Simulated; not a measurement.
**(GeH2)5 chain with thiolate ends, between Au (111) faces with adatoms**

Wanted: the relaxed junction, T(E), conductance and thermopower.

Main program and level: unnamed code; DFT PBE, plane waves, PAW; relaxation of a junction, electrodes held but for their tips, in the first sound run; inputs show where later runs differ.

### 1. The starting structure

The cell holds 64 atoms: 47 Au, 2 S, 5 Ge and 10 H. Its edges and angles: a = 8.825 Å, b = 8.825 Å, c = 26.683 Å, α = 90.0°, β = 90.0°, γ = 60.0°. Electrodes: Au (111) 3x3 face with an adatom; the apex atoms were set 12.609 Å apart; the free molecule is [SH][GeH2][GeH2][GeH2][GeH2][GeH2][SH]. Regions: lower lead, 28 atoms (28 Au); bridge, 17 atoms (2 S, 5 Ge and 10 H); upper lead, 19 atoms (19 Au). The structure is stacked along c, and the current runs across the ab planes.

### 2. Relaxation of the scattering region

The bridge and the electrodes' tips relax, while 45 atoms stay at the lead's spacing, so that the ends still repeat as a lead.

Contents of input.yaml:

```yaml
crystal:
  lattice:
    - [8.8246926292, 0.0, 0.0]
    - [4.4123463146, 7.6424079975, 0.0]
    - [0.0, 0.0, 26.6832489726]
  atoms:
    - { symbol: Au, position: [0.833333333, 0.833333333, 0.0] }
    - { symbol: Au, position: [0.833333333, 0.166666667, 0.0] }
    - { symbol: Au, position: [0.833333333, 0.5, 0.0] }
    - { symbol: Au, position: [0.166666667, 0.833333333, 0.0] }
    - { symbol: Au, position: [0.166666667, 0.166666667, 0.0] }
    - { symbol: Au, position: [0.166666667, 0.5, 0.0] }
    - { symbol: Au, position: [0.5, 0.833333333, 0.0] }
    - { symbol: Au, position: [0.5, 0.166666667, 0.0] }
    - { symbol: Au, position: [0.5, 0.5, 0.0] }
    - { symbol: Au, position: [0.944444444, 0.944444444, 0.09001067] }
    - { symbol: Au, position: [0.944444444, 0.277777778, 0.09001067] }
    - { symbol: Au, position: [0.944444444, 0.611111111, 0.09001067] }
    - { symbol: Au, position: [0.277777778, 0.944444444, 0.09001067] }
    - { symbol: Au, position: [0.277777778, 0.277777778, 0.09001067] }
    - { symbol: Au, position: [0.277777778, 0.611111111, 0.09001067] }
    - { symbol: Au, position: [0.611111111, 0.944444444, 0.09001067] }
    - { symbol: Au, position: [0.611111111, 0.277777778, 0.09001067] }
    - { symbol: Au, position: [0.611111111, 0.611111111, 0.09001067] }
    - { symbol: Au, position: [0.055555556, 0.055555556, 0.18002134] }
    - { symbol: Au, position: [0.055555556, 0.388888889, 0.18002134] }
    - { symbol: Au, position: [0.055555556, 0.722222222, 0.18002134] }
    - { symbol: Au, position: [0.388888889, 0.055555556, 0.18002134] }
    - { symbol: Au, position: [0.388888889, 0.388888889, 0.18002134] }
    - { symbol: Au, position: [0.388888889, 0.722222222, 0.18002134] }
    - { symbol: Au, position: [0.722222222, 0.055555556, 0.18002134] }
    - { symbol: Au, position: [0.722222222, 0.388888889, 0.18002134] }
    - { symbol: Au, position: [0.722222222, 0.722222222, 0.18002134] }
    - { symbol: Au, position: [0.5, 0.5, 0.263731263] }
    - { symbol: S, position: [0.371153907, 0.35288739, 0.300341933] }
    - { symbol: Ge, position: [0.393894702, 0.44086881, 0.3765075] }
    - { symbol: Ge, position: [0.694700587, 0.343452468, 0.393979075] }
    - { symbol: Ge, position: [0.716181473, 0.437926376, 0.476318434] }
    - { symbol: Ge, position: [0.565330378, 0.350853376, 0.533559902] }
    - { symbol: Ge, position: [0.579570773, 0.450474677, 0.615856214] }
    - { symbol: S, position: [0.438769212, 0.37101997, 0.669164159] }
    - { symbol: H, position: [0.322971045, 0.362618019, 0.415845106] }
    - { symbol: H, position: [0.287177497, 0.643356893, 0.379149942] }
    - { symbol: H, position: [0.801140906, 0.140927117, 0.39154687] }
    - { symbol: H, position: [0.766639241, 0.421943585, 0.355041453] }
    - { symbol: H, position: [0.629706124, 0.640005281, 0.477000708] }
    - { symbol: H, position: [0.911093161, 0.353485731, 0.491765248] }
    - { symbol: H, position: [0.652605889, 0.148693949, 0.533539716] }
    - { symbol: H, position: [0.371480968, 0.433061696, 0.517198517] }
    - { symbol: H, position: [0.492941028, 0.652590425, 0.615549962] }
    - { symbol: H, position: [0.773618104, 0.368099492, 0.632029972] }
    - { symbol: Au, position: [0.5, 0.5, 0.736268737] }
    - { symbol: Au, position: [0.277777778, 0.277777778, 0.81997866] }
    - { symbol: Au, position: [0.277777778, 0.611111111, 0.81997866] }
    - { symbol: Au, position: [0.277777778, 0.944444444, 0.81997866] }
    - { symbol: Au, position: [0.611111111, 0.277777778, 0.81997866] }
    - { symbol: Au, position: [0.611111111, 0.611111111, 0.81997866] }
    - { symbol: Au, position: [0.611111111, 0.944444444, 0.81997866] }
    - { symbol: Au, position: [0.944444444, 0.277777778, 0.81997866] }
    - { symbol: Au, position: [0.944444444, 0.611111111, 0.81997866] }
    - { symbol: Au, position: [0.944444444, 0.944444444, 0.81997866] }
    - { symbol: Au, position: [0.388888889, 0.388888889, 0.90998933] }
    - { symbol: Au, position: [0.388888889, 0.722222222, 0.90998933] }
    - { symbol: Au, position: [0.388888889, 0.055555556, 0.90998933] }
    - { symbol: Au, position: [0.722222222, 0.388888889, 0.90998933] }
    - { symbol: Au, position: [0.722222222, 0.722222222, 0.90998933] }
    - { symbol: Au, position: [0.722222222, 0.055555556, 0.90998933] }
    - { symbol: Au, position: [0.055555556, 0.388888889, 0.90998933] }
    - { symbol: Au, position: [0.055555556, 0.722222222, 0.90998933] }
    - { symbol: Au, position: [0.055555556, 0.055555556, 0.90998933] }
kpoints:
  mp_grid: { grid: [2, 2, 1] }
scf:
  occupations: { method: fermi_dirac, width: 0.1 }
hamiltonian:
  xc: pbe
relax:
  constraints:
    - { sites: [0, 1, 2, 3, 4, 5, 6, 7, 8, 9, 10, 11, 12, 13, 14, 15, 16, 17, 18, 19, 20, 21, 22, 23, 24, 25, 26, 46, 47, 48, 49, 50, 51, 52, 53, 54, 55, 56, 57, 58, 59, 60, 61, 62, 63] }
  f_tol: 0.05
  max_steps: 35
```

Started as:

```bash
dft run input.yaml --threads 4 --pin off --max-ram 16384MiB --backend cpu --events-out ev --progress --plain --runs-dir out
```

Numbers of over 12 decimals in the logs are rounded to 6 here.

Output:

```text
Engine: dft, aarch64-unknown-linux-gnu
Pseudopotentials: kind: paw
Pseudopotential: Au, paw, valence charge 19, recommended cutoff 420 eV (normal), Au.paw
Pseudopotential: S, paw, valence charge 6, recommended cutoff 420 eV (normal), S.paw
Pseudopotential: Ge, paw, valence charge 14, recommended cutoff 420 eV (normal), Ge.paw
Pseudopotential: H, paw, valence charge 1, recommended cutoff 420 eV (normal), H.paw
Functional definition: PBE
  parameter kappa = 0.804
  parameter beta = 0.066725
  exchange = pbe_x(kappa = kappa, mu = beta*pi^2/3)
  correlation = pbe_c(beta = beta)
Crystal: 64 atoms, lattice volume = 1799.569 Å³
Basis set: ecut = 420 eV, 35231 PW (Γ), exchange–correlation on 120×120×360 points (8 copies of the dense FFT grid, shifted against one another)
Bands: 591, of which v1, the nominal top of the filled ones, is band 493 counted from 1 (492 counted from 0)
Symmetry: 1 space group operations
Space group: P1 (ITA 1), of the structure as read, at distance tolerance 1.2e-4 Å
k-points: 4
Non-local potential: Au, projectors of the file, l = 0: 3, l = 1: 2, l = 2: 2, l = 3: 1
Non-local potential: S, projectors of the file, l = 0: 2, l = 1: 2, l = 2: 2
Non-local potential: Ge, projectors of the file, l = 0: 2, l = 1: 2, l = 2: 3, l = 3: 1
Non-local potential: H, projectors of the file, l = 0: 2, l = 1: 1
PAW form: soft (Blöchl's): semilocal exchange-correlation on the pseudo side does not see the compensation charge
PAW one-centre angular grid: Au, 590 points (default); XC on 64 Gauss nodes
PAW one-centre angular grid: S, 110 points (default); XC on 64 Gauss nodes
PAW one-centre angular grid: Ge, 590 points (default); XC on 64 Gauss nodes
PAW one-centre angular grid: H, 110 points (default); XC on 64 Gauss nodes
Initial density: superposition of atomic densities (neutral atoms: chi_scale 0, normalization atom), corrected by the library's trained network
Initial wavefunctions: pseudopotential atomic-orbital guess
Functional: x = pbe(κ = 0.804, μ = 0.219515), c = pbe(β = 0.066725)
SCF iter   1: F=—  HF=-641446.710360 eV  |F-HF|=—  |Δ(HF+E_count)|=         —  Δρ=3.67e-3  dr2=4.55e0  ethr=1.77e-3  ⟨swp⟩=6.0  Hψ=8885  notcnv=0  defer=88
preconditioner: auto → LDOS  [metal: Δε(μ)=0.057 eV  Ē_g=10.204 eV  σ=0.100 eV  W_gap=0.14  n_scr=440 (ndim 8)  ℏωp=21.6 eV  f_vac=0.391  D(μ)=33.30/eV (n_scr^D=188)  β→1.0]
SCF iter   2: F=—  HF=-641446.505970 eV  |F-HF|=—  |Δ(HF+E_count)|=   2.04e-1  Δρ=2.32e-3  dr2=2.43e-1  ethr=4.62e-4  ⟨swp⟩=2.0  Hψ=2784  notcnv=0  defer=269
SCF iter   3: F=—  HF=-641446.482918 eV  |F-HF|=—  |Δ(HF+E_count)|=   2.31e-2  Δρ=7.31e-4  dr2=7.88e-2  ethr=2.47e-5  ⟨swp⟩=2.0  Hψ=3834  notcnv=0  defer=247
SCF iter   4: F=—  HF=-641446.476467 eV  |F-HF|=—  |Δ(HF+E_count)|=   6.45e-3  Δρ=2.79e-4  dr2=1.18e-2  ethr=8.00e-6  ⟨swp⟩=2.0  Hψ=3211  notcnv=0  defer=247
SCF iter   5: F=—  HF=-641446.477335 eV  |F-HF|=—  |Δ(HF+E_count)|=   8.68e-4  Δρ=1.10e-4  dr2=1.05e-3  ethr=1.19e-6  ⟨swp⟩=2.0  Hψ=3231  notcnv=0  defer=247
SCF iter   6: F=—  HF=-641446.477207 eV  |F-HF|=—  |Δ(HF+E_count)|=   1.28e-4  Δρ=3.82e-5  dr2=1.31e-4  ethr=1.07e-7  ⟨swp⟩=2.0  Hψ=3435  notcnv=0  defer=246
SCF iter   7: F=-641446.477162 eV  HF=-641446.477188 eV  |F-HF|=2.60e-5  |Δ(HF+E_count)|=   1.83e-5  Δρ=1.64e-5  dr2=2.81e-5  ethr=6.35e-9  ⟨swp⟩=2.5  Hψ=7813  notcnv=0
SCF 1 converged in 7 iterations: F = -641446.477162 eV  dr2 = 2.81e-5
  greatest PAW one-centre occupation: 1.000 electrons in one spin orbital (limit 2), on the Au atom at site 50 (counted from 0), in its partial waves of l = 0
relax step   1: F+E_penalty+E_count = -641446.47716227 eV  Δ(F+E_penalty+E_count) = +0.000e0 eV  max|allowed force component| = 6.542e-1 eV/Å  Δτ_max = 0.0000 Å  (7 SCF iters, dr2 threshold 6.25e-5 eV, accepted)
Initial density: handed on by an earlier stage of this run
Initial wavefunctions: those handed on with the density
iter 1 solved again at ethr=1.89e-4 eV; its pass at ethr=3.10e-3 eV (dr2=1.86e0 eV) is discarded
SCF iter   1: F=—  HF=-641446.807500 eV  |F-HF|=—  |Δ(HF+E_count)|=         —  Δρ=8.42e-3  dr2=1.88e0  ethr=1.89e-4  ⟨swp⟩=1.0  Hψ=7590  notcnv=0  defer=274
preconditioner: auto → LDOS  [metal: Δε(μ)=0.116 eV  Ē_g=10.303 eV  σ=0.100 eV  W_gap=0.27  n_scr=440 (ndim 8)  ℏωp=21.6 eV  f_vac=0.392  D(μ)=30.87/eV (n_scr^D=176)  β→1.0]
SCF iter   2: F=—  HF=-641446.757066 eV  |F-HF|=—  |Δ(HF+E_count)|=   5.04e-2  Δρ=3.58e-3  dr2=5.24e-1  ethr=1.89e-4  ⟨swp⟩=3.2  Hψ=4766  notcnv=0  defer=274
SCF iter   3: F=—  HF=-641446.600679 eV  |F-HF|=—  |Δ(HF+E_count)|=   1.56e-1  Δρ=1.11e-3  dr2=6.96e-2  ethr=5.32e-5  ⟨swp⟩=2.8  Hψ=3898  notcnv=0  defer=274
SCF iter   4: F=—  HF=-641446.585405 eV  |F-HF|=—  |Δ(HF+E_count)|=   1.53e-2  Δρ=2.49e-4  dr2=5.69e-3  ethr=7.06e-6  ⟨swp⟩=2.2  Hψ=3474  notcnv=0  defer=275
SCF iter   5: F=—  HF=-641446.586390 eV  |F-HF|=—  |Δ(HF+E_count)|=   9.85e-4  Δρ=7.74e-5  dr2=7.82e-4  ethr=5.77e-7  ⟨swp⟩=2.0  Hψ=3603  notcnv=0  defer=275
SCF iter   6: F=—  HF=-641446.586340 eV  |F-HF|=—  |Δ(HF+E_count)|=   5.00e-5  Δρ=3.87e-5  dr2=1.06e-4  ethr=7.94e-8  ⟨swp⟩=2.0  Hψ=3366  notcnv=0  defer=275
SCF iter   7: F=-641446.586318 eV  HF=-641446.586330 eV  |F-HF|=1.25e-5  |Δ(HF+E_count)|=   1.01e-5  Δρ=1.26e-5  dr2=1.41e-5  ethr=2.72e-9  ⟨swp⟩=3.0  Hψ=8038  notcnv=0
SCF 2 converged in 7 iterations: F = -641446.586318 eV  dr2 = 1.41e-5
  greatest PAW one-centre occupation: 1.000 electrons in one spin orbital (limit 2), on the Au atom at site 0 (counted from 0), in its partial waves of l = 0
relax step   2: F+E_penalty+E_count = -641446.58631788 eV  Δ(F+E_penalty+E_count) = -1.092e-1 eV  max|allowed force component| = 1.079e0 eV/Å  Δτ_max = 0.1895 Å  (7 SCF iters, dr2 threshold 2.68e-5 eV, accepted)
SCF iter   1: F=—  HF=-641446.842102 eV  |F-HF|=—  |Δ(HF+E_count)|=         —  Δρ=7.16e-3  dr2=7.82e-1  ethr=1.27e-3  ⟨swp⟩=4.5  Hψ=4847  notcnv=0  defer=270
preconditioner: auto → LDOS  [metal: Δε(μ)=0.126 eV  Ē_g=10.294 eV  σ=0.100 eV  W_gap=0.29  n_scr=440 (ndim 8)  ℏωp=21.6 eV  f_vac=0.391  D(μ)=31.12/eV (n_scr^D=176)  β→1.0]
SCF iter   2: F=—  HF=-641446.798778 eV  |F-HF|=—  |Δ(HF+E_count)|=   4.33e-2  Δρ=2.84e-3  dr2=3.08e-1  ethr=7.94e-5  ⟨swp⟩=2.0  Hψ=4055  notcnv=0  defer=269
SCF iter   3: F=—  HF=-641446.697057 eV  |F-HF|=—  |Δ(HF+E_count)|=   1.02e-1  Δρ=6.74e-4  dr2=2.21e-2  ethr=3.12e-5  ⟨swp⟩=3.2  Hψ=3753  notcnv=0  defer=269
SCF iter   4: F=—  HF=-641446.693767 eV  |F-HF|=—  |Δ(HF+E_count)|=   3.29e-3  Δρ=1.76e-4  dr2=2.01e-3  ethr=2.24e-6  ⟨swp⟩=2.2  Hψ=3708  notcnv=0  defer=269
[...]
E_band       = -22015.346353
  E_kinetic    = 29278.562597
  E_local      = -1147979.412833  (includes V_loc(G=0)·N_el)
  E_nonlocal   = 5669.216653
  E_hartree    = 561554.835856
  E_xc         = -11338.877176
  E_vxc        = -13494.292636  (∫ρ·V_xc dr)
  E_paw        = -467533.328451  (= ΣΔE_a)
  E_vpaw       = -18599.084243  (= ΣTr[D̂ρ^β])
  E_aug_tail   = 0.054363  (compensation charges beyond the density's cutoff)
  E_ewald      = 388902.822832
  E_smearing   = -1.033096  (= −TS)
  E_closure    = 0.000000  (closes the sum)
  Σ components = -641447.159255   (vs F -641447.159255, Δ=0.00e0)
--- Forces (eV/Å), atoms counted from 1 ---
  atom   1  Au    -0.00267245    -0.00379751    -0.01209238
  atom   2  Au     0.00429434    -0.00356270     0.00019824
  atom   3  Au    -0.00006610     0.00335124    -0.00254559
  atom   4  Au    -0.00540610     0.00555772    -0.00123009
  atom   5  Au     0.00352278     0.00224607     0.00912659
  atom   6  Au    -0.00155240    -0.00249044     0.00048732
  atom   7  Au     0.00468389     0.00171152    -0.00433382
  atom   8  Au    -0.00676409     0.00045620    -0.00032384
  atom   9  Au    -0.00142167    -0.00055458     0.00162151
  atom  10  Au    -0.00220161    -0.00290544    -0.22071857
  atom  11  Au    -0.05956713     0.02719412    -0.16514607
  atom  12  Au     0.00386941     0.01436113    -0.22520816
  atom  13  Au    -0.00695859    -0.06726110    -0.16571486
  atom  14  Au     0.05091291     0.03095187    -0.17612990
  atom  15  Au     0.00112756     0.00358315    -0.31604681
  atom  16  Au     0.01249257    -0.00541571    -0.22444470
  atom  17  Au     0.00437812     0.00063921    -0.31753851
  atom  18  Au    -0.00354036    -0.00136802    -0.31777077
  atom  19  Au     0.00690738    -0.00485823     0.06784207
  atom  20  Au     0.01789917    -0.00033829     0.08671548
  atom  21  Au    -0.10162908     0.05450191     0.11405714
  atom  22  Au     0.00385396     0.01065237     0.09197894
  atom  23  Au    -0.21768677    -0.13064484     0.14499609
  atom  24  Au    -0.00230367     0.25902092     0.16060167
  atom  25  Au    -0.00511961    -0.10534916     0.12037376
  atom  26  Au     0.21247571    -0.12828729     0.17719858
  atom  27  Au     0.08316549     0.05027448     0.14075523
  atom  28  Au     0.00008930     0.00071331     0.01232501
  atom  29  S      0.01405943     0.00762686    -0.00442508
  atom  30  Ge    -0.00949796     0.03040081     0.01420264
  atom  31  Ge     0.01760963    -0.00673859    -0.01282992
  atom  32  Ge    -0.00348423     0.00741163     0.03086845
  atom  33  Ge    -0.02442850    -0.00468834    -0.01870527
  atom  34  Ge     0.01633740    -0.00865551    -0.01019323
  atom  35  S      0.01136997     0.00137155     0.01771616
  atom  36  H     -0.00177699    -0.00691119    -0.01968188
  atom  37  H     -0.00613045    -0.02144294     0.01653509
  atom  38  H      0.00078626    -0.00298089     0.00239783
  atom  39  H      0.00867542    -0.00169969    -0.00440531
  atom  40  H     -0.00069592    -0.02307408    -0.00669356
[...]
atom  53  Au     0.08707338    -0.04749385    -0.13820714
  atom  54  Au     0.00664457    -0.00039980    -0.09160660
  atom  55  Au     0.00410956    -0.01324473    -0.08157585
  atom  56  Au     0.00082824     0.00113689     0.30756346
  atom  57  Au     0.00005596    -0.00180290     0.32175395
  atom  58  Au    -0.00999716     0.00417435     0.22378317
  atom  59  Au    -0.00250893     0.00128371     0.31419188
  atom  60  Au    -0.05776987    -0.02668181     0.17127081
  atom  61  Au     0.00160621     0.06276380     0.16692056
  atom  62  Au     0.00225155    -0.01834188     0.22678285
  atom  63  Au     0.05726927    -0.02566088     0.17546039
  atom  64  Au     0.00719059     0.00137176     0.22445873
  max |Σ_I F_I| component: 3.40e-4 eV/Å
--- Relaxed structure (36 steps of the walk, 35 accepted, 0 SCFs on fresh bases) ---
  F+E_penalty+E_count = -641447.15925481 eV   max|allowed force component| = 3.087e-2 eV/Å
  atoms:
    - { symbol: Au, position: [0.833333, 0.833333, 0.0] }
    - { symbol: Au, position: [0.833333, 0.166667, 0.0] }
    - { symbol: Au, position: [0.833333, 0.5, 0.0] }
    - { symbol: Au, position: [0.166666667, 0.833333, 0.0] }
    - { symbol: Au, position: [0.166666667, 0.166667, 0.0] }
    - { symbol: Au, position: [0.166666667, 0.5, 0.0] }
    - { symbol: Au, position: [0.500000, 0.833333, 0.0] }
    - { symbol: Au, position: [0.5, 0.166667, 0.0] }
    - { symbol: Au, position: [0.5, 0.5, 0.0] }
    - { symbol: Au, position: [0.944444, 0.944444, 0.09001067] }
    - { symbol: Au, position: [0.944444, 0.277778, 0.09001067] }
    - { symbol: Au, position: [0.944444, 0.611111, 0.09001067] }
    - { symbol: Au, position: [0.277778, 0.944444, 0.09001067] }
    - { symbol: Au, position: [0.277777778, 0.277778, 0.09001067] }
    - { symbol: Au, position: [0.277777778, 0.611111, 0.09001067] }
    - { symbol: Au, position: [0.611111111, 0.944444, 0.09001067] }
    - { symbol: Au, position: [0.611111111, 0.277778, 0.09001067] }
    - { symbol: Au, position: [0.611111111, 0.611111, 0.09001067] }
    - { symbol: Au, position: [0.055556, 0.055555556, 0.18002134] }
    - { symbol: Au, position: [0.055556, 0.388889, 0.18002134] }
    - { symbol: Au, position: [0.055556, 0.722222, 0.18002134] }
    - { symbol: Au, position: [0.388888889, 0.055555556, 0.18002134] }
    - { symbol: Au, position: [0.388888889, 0.388889, 0.18002134] }
    - { symbol: Au, position: [0.388889, 0.722222, 0.18002134] }
    - { symbol: Au, position: [0.722222, 0.055555556, 0.18002134] }
    - { symbol: Au, position: [0.722222, 0.388889, 0.18002134] }
    - { symbol: Au, position: [0.722222, 0.722222, 0.18002134] }
    - { symbol: Au, position: [0.504229, 0.502572, 0.261672] }
    - { symbol: S, position: [0.464974, 0.495845, 0.345825] }
    - { symbol: Ge, position: [0.581808, 0.652418, 0.376966] }
    - { symbol: Ge, position: [0.887471, 0.459431, 0.401333] }
    - { symbol: Ge, position: [0.926023, 0.500348, 0.490032] }
    - { symbol: Ge, position: [0.763240, 0.399345, 0.540592] }
    - { symbol: Ge, position: [0.726225, 0.493162, 0.628225] }
    - { symbol: S, position: [0.478291, 0.501205, 0.653289] }
    - { symbol: H, position: [0.469629, 0.744871, 0.423756] }
    - { symbol: H, position: [0.563074, 0.793560, 0.339203] }
    - { symbol: H, position: [0.934211, 0.268349, 0.392227] }
    - { symbol: H, position: [1.008186, 0.497528, 0.368206] }
    - { symbol: H, position: [0.854514, 0.696956, 0.500245] }
    - { symbol: H, position: [1.121439, 0.400927, 0.504903] }
    - { symbol: H, position: [0.854822, 0.197561, 0.538672] }
    - { symbol: H, position: [0.578461, 0.472224, 0.517906] }
    - { symbol: H, position: [0.703984, 0.677633, 0.633271] }
    - { symbol: H, position: [0.884042, 0.363628, 0.660263] }
    - { symbol: Au, position: [0.504664, 0.494715, 0.738302] }
    - { symbol: Au, position: [0.277777778, 0.277778, 0.81997866] }
    - { symbol: Au, position: [0.277777778, 0.611111, 0.81997866] }
    - { symbol: Au, position: [0.277778, 0.944444, 0.81997866] }
    - { symbol: Au, position: [0.611111111, 0.277778, 0.81997866] }
    - { symbol: Au, position: [0.611111111, 0.611111, 0.81997866] }
    - { symbol: Au, position: [0.611111111, 0.944444, 0.81997866] }
    - { symbol: Au, position: [0.944444, 0.277778, 0.81997866] }
    - { symbol: Au, position: [0.944444, 0.611111, 0.81997866] }
    - { symbol: Au, position: [0.944444, 0.944444, 0.81997866] }
    - { symbol: Au, position: [0.388888889, 0.388889, 0.909989] }
    - { symbol: Au, position: [0.388889, 0.722222, 0.909989] }
    - { symbol: Au, position: [0.388888889, 0.055555556, 0.909989] }
    - { symbol: Au, position: [0.722222, 0.388889, 0.909989] }
    - { symbol: Au, position: [0.722222, 0.722222, 0.909989] }
    - { symbol: Au, position: [0.722222, 0.055555556, 0.909989] }
    - { symbol: Au, position: [0.055556, 0.388889, 0.909989] }
    - { symbol: Au, position: [0.055556, 0.722222, 0.909989] }
    - { symbol: Au, position: [0.055556, 0.055555556, 0.909989] }
[key lines of the parts left out:]
SCF converged after 7 iterations
Free energy (F): -641447.159255 eV
Fermi energy:    7.302145 eV
```

Elapsed: 60 min, on 4 threads of Arm Neoverse V1, shared host; peak memory 9.3 GiB.

This run has no spin polarisation although its electron count is odd.

The steps of the relaxation (22 of 36):

```csv
step,energy less that of the first step (eV),largest force component (eV/Å)
1,0.0000,0.6542
3,-0.2162,0.2333
4,-0.2730,0.1930
6,-0.3785,0.1453
8,-0.4528,0.1600
9,-0.4805,0.1556
11,-0.5169,0.2333
13,-0.5431,0.2473
14,-0.5575,0.1982
16,-0.5767,0.2923
18,-0.6095,0.1827
19,-0.6235,0.1544
21,-0.6442,0.1239
23,-0.6557,0.1228
24,-0.6562,0.1328
26,-0.6676,0.0214
28,-0.6704,0.0275
29,-0.6727,0.0289
31,-0.6758,0.0843
33,-0.6745,0.1998
34,-0.6790,0.0751
36,-0.6821,0.0309
```

Relaxation step 33 was tried and not accepted.

The atoms that moved most (Å):

```csv
atom,dx,dy,dz,length
H36,2.981,2.921,0.211,4.179
H37,3.097,1.148,-1.066,3.471
Ge30,2.592,1.617,0.012,3.055
H39,2.465,0.578,0.351,2.556
Ge31,2.213,0.886,0.196,2.392
H40,2.235,0.435,0.620,2.360
Ge32,2.127,0.477,0.366,2.211
S29,1.459,1.093,1.214,2.190
```

Numbers from this step:

| Item | Value |
| --- | --- |
| energy at zero smearing | -641446.6427 eV |

The largest force component on a free atom ends at 0.031 eV/Å, under the limit of 0.05. The apex atoms end 12.72 Å apart, and their nearest bridge atoms lie at 2.28 Å (Au–S) and 2.28 Å (Au–S).

(Part 1 of 3 ends here.)

[Logs are printed without paths, hosts, clocks, repeated set-up lines and the standing remarks that a program may print on its own settings, such as how far it seeks lower states.]

[Hosts, paths, dates, database ids (printed as entryN), source tags and the programs' standing remarks are cut or masked in the printed files.]
